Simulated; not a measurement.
**LaOF in the PbFCl-type structure**

The computed numbers are results of PBE with spin–orbit coupling (two-component spinors) in a plane-wave PAW code at 420 eV, Γ-centred 6×6×4 mesh, 0.05 eV Gaussian smearing. The datasets are the program's generated set soft_2.

```cif
data_structure
_symmetry_space_group_name_H-M 'P4/nmm:1'
_symmetry_Int_Tables_number 129
_cell_length_a 4.0403
_cell_length_b 4.0403
_cell_length_c 6.0185
_cell_angle_alpha 90.000
_cell_angle_beta 90.000
_cell_angle_gamma 90.000
_cell_volume 98.24
loop_
_atom_site_label
_atom_site_type_symbol
_atom_site_symmetry_multiplicity
_atom_site_Wyckoff_symbol
_atom_site_fract_x
_atom_site_fract_y
_atom_site_fract_z
_atom_site_occupancy
La1 La 2 c 0.50000 0.00000 0.20514 1
O1 O 2 a 0.00000 0.00000 0.00000 1
F1 F 2 c 0.50000 0.00000 0.60795 1
```

The Crystallography Open Database holds a cell of this formula and space group, from which this one stands far in volume, proportions or bonds. The database's entry of this formula in the relaxed cell's space group, P4/nmm, has axes of 4.085 × 4.085 × 5.830 Å and 16.21 Å³/atom (2015), the relaxed one 4.040 × 4.040 × 6.018 Å and 16.37.

Problem. Which orbitals make up the states within about 0.6 eV of each band edge?

Solution. Valence edge: O 2p 82 %. Conduction edge: La 4f 80 %, La 5d 13 %. Shares are among the projected shells; the gap is 4.41 eV.

Density of states (tetrahedra, averaged over 0.5 eV; states/eV per cell of 6 atoms; energy in eV from the Fermi level):

```
E (eV)   DOS
 -5.60   5.6
 -5.10  11.6
 -4.60   6.8
 -4.10   1.3
 -3.60   8.9
 -3.10   7.2
 -2.60   4.9
 -2.10   1.7
 -1.60   0.0
 -1.10   0.0
 -0.60   0.0
 -0.10   0.0
  0.40   0.0
  0.90   0.0
  1.40   0.0
  1.90   0.0
  2.40   0.9
  2.90  22.5
  3.40  32.5
  3.90   2.8
```

Formal charges La³⁺, O²⁻, F⁻ balance and leave closed shells on every ion, so a band insulator is expected, and the gap is 4.41 eV.

The gap runs from the anion's p states to empty La levels; semilocal functionals put empty 4f levels too low, so in the real crystal the edge is more likely La 5d.

Semilocal functionals underestimate band gaps, commonly by a third or more.

The run behind this (6 atoms in its input, 2 SCF iterations) took 1.7 min (wall time) on 4 threads of Arm Neoverse V1, with a peak memory of 1.4 GiB. Command: `dft run input.yaml --threads 4 --pin off --max-ram 8192MiB --backend cpu --events-out ev --progress --plain --runs-dir out`. The host was shared, and the program was a development build.
